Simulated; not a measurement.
## MnRuN2 (P-4m2) at 2 levels of theory

One geometry, relaxed with PBE; plane waves with PAW potentials, scalar-relativistic. Collinear spin, ending at 0.6 μB a primitive cell. Gaps are the least over mesh and band path; pressure is positive in compression.

```xyz
4
Lattice="3.0086 0.0000 0.0000 0.0000 3.0086 0.0000 0.0000 0.0000 4.6786" Properties=species:S:1:pos:R:3 pbc="T T T"
Mn    0.0000    0.0000    0.0000
Ru    1.5043    1.5043    2.3393
N     0.0000    1.5043    1.0165
N     1.5043    0.0000    3.6621
```

| level | cutoff (eV) | k mesh | gap (eV) | pressure (GPa) | largest moment (μB) |
| --- | --- | --- | --- | --- | --- |
| PBE | 420 | 12×12×8 | 0 | 0.0 | 0.56 |

What comes out on the same cell with r2SCAN?

| level | cutoff (eV) | k mesh | gap (eV) | pressure (GPa) | largest moment (μB) |
| --- | --- | --- | --- | --- | --- |
| r2SCAN | 500 | 12×12×8 | 0 | -3.7 | 0.85 |

The state reached may not be the lowest one. Moments started parallel, and an antiferromagnetic order may lie lower.

The structure comes from a proposed guess; another structure or a mixture of phases may lie lower.

Run times: 4 of the runs behind this (inputs of 4 atoms) took 53 s to 13 min of wall time each, on one thread of Intel Xeon at 2.7 GHz. For example: PBE cell relaxation (2 runs), 53 s to 13 min each; r2SCAN single point, 7.1 min. Each time covers all that its run computed. The hosts were shared with other jobs. The program was a development build.
